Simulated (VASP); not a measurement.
# CdO2 (Fm-3m) in VASP: notebook

Runs on CdO2. Level: PBE. Tasks: single point, relaxation of cell and atoms.

All numbers are computed with VASP 6.6.1; they aren't measurements. Logs are shortened: lines on timing, memory, paths and dates and some standing lists are left out, and cuts for length are marked.

### 1 The crystal as given

It takes space group Fm-3m (No. 225, cubic). The conventional cell has a = 5.361 Å, b = 5.361 Å, c = 5.361 Å, α = 90.00°, β = 90.00°, γ = 90.00°. Around Cd (site symmetry m-3m) lie 8 O at 2.32 Å. O (site symmetry -43m) has 4 Cd at 2.32 Å as nearest neighbours.

The cell was built by a generator and needn't be a form met in nature.

### 2 Single point, PBE

Contents of INCAR:

```
PREC = Accurate ; ENCUT = 520
EDIFF = 1E-7 ; ISMEAR = 0
SIGMA = 0.1 ; LREAL = False
LASPH = True ; NELM = 100
ALGO = Normal ; ISIF = 2
LWAVE = False ; LCHARG = False
GGA = PE ; NBANDS = 19
```

Contents of KPOINTS:

```
regular mesh
0
Gamma
  14 14 14
```

Contents of POSCAR:

```
CdO2
1.0
    0.0000000000      2.6804768042      2.6804768042
    2.6804768042      0.0000000000      2.6804768042
    2.6804768042      2.6804768042      0.0000000000
Cd O
1 2
Direct
    0.0000000000      0.0000000000      0.0000000000
    0.2500000000      0.2500000000      0.2500000000
    0.7500000000      0.7500000000      0.7500000000
```

Potentials or basis: VASP PAW PBE potentials, release 64 (Cd, O).

The run is started by

```bash
$ cat potpaw_PBE.64/Cd/POTCAR potpaw_PBE.64/O/POTCAR > POTCAR
$ mpirun -np 1 vasp_std > vasp.out
```

OUTCAR:

```text
PREC = Accurate
   ENCUT = 520
   EDIFF = 1E-7
   ISMEAR = 0
   LREAL = False
   LASPH = True
   NELM = 100
   ISIF = 2
   GGA = PE

 ion  position               nearest neighbor table
   1  0.000  0.000  0.000-   3 2.32   3 2.32   3 2.32   2 2.32   3 2.32   2 2.32   2 2.32   2 2.32

   2  0.250  0.250  0.250-   1 2.32   1 2.32   1 2.32   1 2.32
   3  0.750  0.750  0.750-   1 2.32   1 2.32   1 2.32   1 2.32

  LATTYP: Found a face centered cubic cell.
 ALAT       =     5.3609536084

  Lattice vectors:

 A1 = (   0.0000000000,   2.6804768042,   2.6804768042)
 A2 = (   2.6804768042,   0.0000000000,   2.6804768042)
 A3 = (   2.6804768042,   2.6804768042,   0.0000000000)

Analysis of symmetry for initial positions (statically):
=====================================================================
 Subroutine PRICEL returns:
 Original cell was already a primitive cell.

 Routine SETGRP: Setting up the symmetry group for a
 face centered cubic supercell.

 Subroutine GETGRP returns: Found 48 space group operations
 (whereof 48 operations were pure point group operations)
 out of a pool of 48 trial point group operations.

The static configuration has the point symmetry O_h .

Analysis of symmetry for dynamics (positions and initial velocities):
=====================================================================
 Subroutine PRICEL returns:
 Original cell was already a primitive cell.

 Routine SETGRP: Setting up the symmetry group for a
 face centered cubic supercell.

 Subroutine GETGRP returns: Found 48 space group operations
 (whereof 48 operations were pure point group operations)
 out of a pool of 48 trial point group operations.

The dynamic configuration has the point symmetry O_h .

 Subroutine INISYM returns: Found 48 space group operations
 (whereof 48 operations are pure point group operations),
 and found     1 'primitive' translations

----------------------------------------------------------------------------------------

                                     Primitive cell

  volume of cell :      38.5182

  direct lattice vectors                    reciprocal lattice vectors
     0.000000000  2.680476804  2.680476804    -0.186533978  0.186533978  0.186533978
     2.680476804  0.000000000  2.680476804     0.186533978 -0.186533978  0.186533978
     2.680476804  2.680476804  0.000000000     0.186533978  0.186533978 -0.186533978

  length of vectors
[... 77 lines left out ...]
   ICHARG =      2    charge: 1-file 2-atom 10-const
   ISPIN  =      1    spin polarized calculation?
   LNONCOLLINEAR =      F non collinear calculations
   LSORBIT =      F    spin-orbit coupling
   LASPH  =      T    aspherical Exc in radial PAW
   ENCUT  =  520.0 eV  38.22 Ry    6.18 a.u.   7.05  7.05  7.05*2*pi/ulx,y,z
   NELM   =    100;   NELMIN=  2; NELMDL= -5     # of ELM steps
   EDIFF  = 0.1E-06   stopping-criterion for ELM
   LREAL  =      F    real-space projection
   EDIFFG = 0.1E-05   stopping-criterion for IOM
   NSW    =      0    number of steps for IOM
   IBRION =     -1    ionic relax: 0-MD 1-quasi-New 2-CG
   NFREE  =      0    steps in history (QN), initial steepest desc. (CG)
   ISIF   =      2    stress and relaxation
   ISYM   =      2    0-nonsym 1-usesym 2-fastsym
   POTIM  = 0.5000    time-step for ionic-motion
   TEBEG  =    0.0;   TEEND  =   0.0 temperature during run
   PSTRESS=    0.0 pullay stress
   NELECT =      24.0000    total number of electrons
   NUPDOWN=      -1.0000    fix difference up-down
   EMIN   =  10.00;   EMAX   =-10.00  energy-range for DOS
   EFERMI =   0.00;   METHOD = LEGACY
   ISMEAR =     0;   SIGMA  =   0.10  broadening in eV -4-tet -1-fermi 0-gaus
   EFERMI_NEDOS =   21; number of points for ismear=-14 and -15
   IALGO  =     38    algorithm
   IMIX   =      4    mixing-type and parameters
     AMIX     =   0.40;   BMIX     =  1.00
     AMIX_MAG =   1.60;   BMIX_MAG =  1.00
  volume/ion in A,a.u.               =      12.84        86.64
  Fermi-wavevector in a.u.,A,eV,Ry     =   1.398266  2.642340 26.601408  1.955148
  Thomas-Fermi vector in A             =   2.521441
   LORBIT       =      0    0 simple, 1 ext, 2 COOP (PROOUT), +10 PAW based schemes
   GGA     = PE    functional components
   LHFCALC =     F    Hartree Fock is set to
   AEXX    =    0.0000 exact exchange contribution
   IVDW    =     0    specifies the selected vdW correction
   LEPSILON=     F    determine dielectric tensor
   LRPA    =     F    only Hartree local field effects (RPA)
 non-spin polarized calculation
 Gauss-broadening in eV      SIGMA  =   0.10
  energy-cutoff  :      520.00
  volume of cell :       38.52
 maximum number of plane-waves:      1056
   NGX = 15   NGY = 15   NGZ = 15

 number of electron      24.0000013 magnetization

 Free energy of the ion-electron system (eV)
  ---------------------------------------------------
  ext. energy  EPLUGINS =         0.00000000
  ---------------------------------------------------
  free energy    TOTEN  =       -10.56482571 eV

  energy without entropy =      -10.52937792  energy(sigma->0) =      -10.54710181

 E-fermi :   0.3412     XC(G=0): -10.8203

 val. band max:        0.3384924740   @ k =  -0.2857   0.5000   0.2143
 cond. band min:       0.3426911257   @ k =  -0.2857   0.3571   0.0714
 fundamental gap:      0.0041986517
 Fermi energy:         0.3412165682

 k-point     1 :       0.0000    0.0000    0.0000
  band No.  band energies     occupation
      1     -17.2800      2.00000
      2     -15.0996      2.00000
      3      -6.6122      2.00000
      4      -6.6122      2.00000
      5      -6.6122      2.00000
      6      -5.5190      2.00000
[... 505 lines left out ...]
      6      -5.6829      2.00000
[... 11 lines left out ...]
     18      16.4034      0.00000
     19      18.5948      0.00000

 [... further k-points ...]
[... 5 lines left out ...]
  --------------------------------------------------------------------------------------
  -------------------------------------------------------------------------------------
  Total        0.3082282      0.3082282      0.3082282      0.0000000      0.0000000      0.0000000
  in kB       12.8208502     12.8208502     12.8208502      0.0000000      0.0000000      0.0000000
  external PRESSURE =      12.8208502 kB  Pullay stress =       0.0000000 kB

 VOLUME and BASIS-vectors are now :
 -----------------------------------------------------------------------------
  energy-cutoff  :      520.00
  volume of cell :       38.52
      direct lattice vectors                 reciprocal lattice vectors
     0.000000000  2.680476804  2.680476804    -0.186533978  0.186533978  0.186533978
     2.680476804  0.000000000  2.680476804     0.186533978 -0.186533978  0.186533978
     2.680476804  2.680476804  0.000000000     0.186533978  0.186533978 -0.186533978

 POSITION                                       TOTAL-FORCE (eV/Angst)
 -----------------------------------------------------------------------------------
      0.00000      0.00000      0.00000         0.000000      0.000000     -0.000000
      1.34024      1.34024      1.34024        -0.000000     -0.000000      0.000000
      4.02072      4.02072      4.02072        -0.000000      0.000000     -0.000000
 -----------------------------------------------------------------------------------
    total drift:                                0.000000      0.000000      0.000000

  FREE ENERGIE OF THE ION-ELECTRON SYSTEM (eV)
  ---------------------------------------------------
  free  energy   TOTEN  =       -10.5648257070 eV

  energy  without entropy=      -10.5293779182  energy(sigma->0) =      -10.54710181
```

OSZICAR:

```text
N       E                     dE             d eps       ncg     rms          rms(c)
DAV:   1     0.164959781770E+03    0.16496E+03   -0.14011E+04  4128   0.127E+03
DAV:   2    -0.449412205389E+01   -0.16945E+03   -0.16416E+03  4316   0.316E+02
DAV:   3    -0.120253904941E+02   -0.75313E+01   -0.74253E+01  4424   0.710E+01
DAV:   4    -0.120629185592E+02   -0.37528E-01   -0.37516E-01  4237   0.518E+00
DAV:   5    -0.120630507846E+02   -0.13223E-03   -0.13222E-03  4356   0.288E-01    0.105E+01
DAV:   6    -0.108453131766E+02    0.12177E+01   -0.12344E+01  5146   0.493E+01    0.144E+01
DAV:   7    -0.105976730133E+02    0.24764E+00   -0.10059E+00  4015   0.126E+01    0.661E+00
DAV:   8    -0.105723308339E+02    0.25342E-01   -0.31574E-01  4208   0.731E+00    0.979E-01
DAV:   9    -0.105645310991E+02    0.77997E-02   -0.29682E-02  4142   0.211E+00    0.208E-01
DAV:  10    -0.105647077971E+02   -0.17670E-03   -0.38794E-03  4177   0.622E-01    0.831E-02
DAV:  11    -0.105648163094E+02   -0.10851E-03   -0.48515E-04  4114   0.190E-01    0.546E-02
DAV:  12    -0.105648256330E+02   -0.93236E-05   -0.22363E-05  4375   0.386E-02    0.197E-02
DAV:  13    -0.105648257118E+02   -0.78858E-07   -0.28572E-05  4102   0.737E-02    0.753E-03
DAV:  14    -0.105648258444E+02   -0.13257E-06   -0.27569E-06  4307   0.141E-02    0.177E-03
DAV:  15    -0.105648256612E+02    0.18320E-06   -0.56043E-07  4132   0.951E-03    0.272E-03
DAV:  16    -0.105648257070E+02   -0.45817E-07   -0.22143E-08  2378   0.181E-03
   1 F= -.10564826E+02 E0= -.10547102E+02  d E =-.354478E-01
```

Run time: 45 s. Hardware: 1 thread of AMD EPYC 9R45 (Zen 5), shared host; peak memory 0.17 GiB.

Results:

| Property | Result |
| --- | --- |
| Free energy | -10.5648 eV |
| Pressure | 1.3 GPa |
| Band gap on the k mesh | none (metal or under the smearing width) |

Levels at points of the mesh, in eV from the Fermi level:
| k point | band 8 | band 9 | band 10 | band 11 | band 12 | band 13 | band 14 | band 15 | band 16 | band 17 |
| --- | --- | --- | --- | --- | --- | --- | --- | --- | --- | --- |
| (0.00, 0.00, 0.00) | -0.57 | -0.57 | -0.57 | -0.54 | -0.54 | -0.54 | 3.57 | 11.16 | 11.16 | 11.16 |
| (0.50, 0.00, 0.00) | -2.93 | -2.30 | -1.81 | -1.81 | -0.27 | -0.27 | 7.43 | 9.25 | 13.73 | 13.73 |
| (0.50, 0.50, 0.00) | -3.96 | -3.30 | -3.30 | 0.13 | 0.44 | 0.44 | 7.50 | 9.76 | 11.18 | 14.35 |

### 3 Relaxation of cell and atoms, PBE

This run uses another cell than the first one, of 13.03 Å³/atom, 1.015 times its volume.

Contents of INCAR:

```
SYSTEM = CdO2
PREC = Accurate
ENCUT = 600
EDIFF = 1E-7
ISMEAR = 0
SIGMA = 0.1
LREAL = .False.
LASPH = .True.
NELM = 100
ALGO = Normal
ISIF = 3
LWAVE = .False.
LCHARG = .False.
GGA = PE
IBRION = 2
NSW = 100
EDIFFG = -0.01
```

Contents of KPOINTS:

```
Automatic mesh
0
Gamma
  14 14 14
  0 0 0
```

Contents of POSCAR:

```
CdO2
1.0
    0.0000000000      2.6936890540      2.6936890540
    2.6936890540      0.0000000000      2.6936890540
    2.6936890540      2.6936890540      0.0000000000
Cd O
1 2
Direct
    0.0000000000      0.0000000000      0.0000000000
    0.2500000000      0.2500000000      0.2500000000
    0.7500000000      0.7500000000      0.7500000000
```

Potentials or basis: VASP PAW PBE potentials, release 64 (Cd, O).

The run is started by

```bash
$ cat potpaw_PBE.64/Cd/POTCAR potpaw_PBE.64/O/POTCAR > POTCAR
$ mpirun -np 1 vasp_std > vasp.out
```

OUTCAR:

```text
SYSTEM = CdO2
   PREC = Accurate
   ENCUT = 600
   EDIFF = 1E-7
   ISMEAR = 0
   LREAL = .False.
   LASPH = .True.
   NELM = 100
   ISIF = 3
   GGA = PE
   IBRION = 2
   NSW = 100
   EDIFFG = -0.01

 ion  position               nearest neighbor table
   1  0.000  0.000  0.000-   3 2.33   3 2.33   3 2.33   2 2.33   3 2.33   2 2.33   2 2.33   2 2.33

   2  0.250  0.250  0.250-   1 2.33   1 2.33   1 2.33   1 2.33
   3  0.750  0.750  0.750-   1 2.33   1 2.33   1 2.33   1 2.33

  LATTYP: Found a face centered cubic cell.
 ALAT       =     5.3873781080
[... 693 lines left out ...]
     15       9.8822      0.00000
     16      12.6403      0.00000

 [... further k-points ...]
[... 5 lines left out ...]
  --------------------------------------------------------------------------------------
  -------------------------------------------------------------------------------------
  Total        0.0247259      0.0247259      0.0247259     -0.0000000     -0.0000000      0.0000000
  in kB        1.0192129      1.0192129      1.0192129     -0.0000000     -0.0000000      0.0000000
  external PRESSURE =       1.0192129 kB  Pullay stress =       0.0000000 kB

 VOLUME and BASIS-vectors are now :
 -----------------------------------------------------------------------------
  energy-cutoff  :      600.00
  volume of cell :       38.87
      direct lattice vectors                 reciprocal lattice vectors
     0.000000000  2.688577031  2.688577031    -0.185971982  0.185971982  0.185971982
     2.688577031  0.000000000  2.688577031     0.185971982 -0.185971982  0.185971982
     2.688577031  2.688577031  0.000000000     0.185971982  0.185971982 -0.185971982

 POSITION                                       TOTAL-FORCE (eV/Angst)
 -----------------------------------------------------------------------------------
      2.68858      5.37715      2.68858         0.000000      0.000000      0.000000
      1.34429      1.34429      1.34429         0.000000     -0.000000      0.000000
      4.03287      4.03287      4.03287        -0.000000     -0.000000     -0.000000
 -----------------------------------------------------------------------------------
    total drift:                                0.000000     -0.000000      0.000000

  FREE ENERGIE OF THE ION-ELECTRON SYSTEM (eV)
  ---------------------------------------------------
  free  energy   TOTEN  =       -10.5692117763 eV

  energy  without entropy=      -10.5336396017  energy(sigma->0) =      -10.55142569

 reached required accuracy - stopping structural energy minimisation
```

CONTCAR:

```text
CdO2
   1.00000000000000
     0.0000000000000000    2.6885770314693787    2.6885770314693787
     2.6885770314693787    0.0000000000000000    2.6885770314693787
     2.6885770314693787    2.6885770314693787    0.0000000000000000
  Cd              O
     1     2
Direct
     1.0000000000000000    0.0000000000000000    1.0000000000000000
     0.2500000000000000    0.2500000000000000    0.2500000000000000
     0.7500000000000000    0.7500000000000000    0.7500000000000000

  0.00000000E+00  0.00000000E+00  0.00000000E+00
  0.00000000E+00  0.00000000E+00  0.00000000E+00
  0.00000000E+00  0.00000000E+00  0.00000000E+00
```

Run time: 76 s. Hardware: 1 thread of AMD EPYC 9R45 (Zen 5), shared host; peak memory 0.2 GiB.

What came out:

```yaml
Free_energy: -10.5692 eV
Relaxed_volume: 12.96 Å³/atom
Relaxed_cell: a = 3.802 Å, b = 3.802 Å, c = 3.802 Å, α = 60.00°, β = 60.00°, γ = 60.00°
Space_group_after_relaxing_to_0.05_Å: Fm-3m (No. 225)
Energy_gained_by_relaxing: 0.1 meV/atom
Ionic_steps: 2
Pressure_after_relaxing: 0.1 GPa
Band_gap_on_the_k_mesh: none (metal or under the smearing width)
```

The path:
```
step  energy change (eV)  largest force (eV/Å)  pressure (GPa)  volume (Å³)
   1              0.0000                0.0000           -0.48        39.09
   2             -0.0003                0.0000            0.10        38.87
```

Final structure:
```yaml
crystal:
  lattice:
    - [0.00000, 2.68858, 2.68858]
    - [2.68858, 0.00000, 2.68858]
    - [2.68858, 2.68858, 0.00000]
  atoms:
    - { symbol: Cd, position: [0.00000, 0.00000, 0.00000] }
    - { symbol: O, position: [0.25000, 0.25000, 0.25000] }
    - { symbol: O, position: [0.75000, 0.75000, 0.75000] }
```
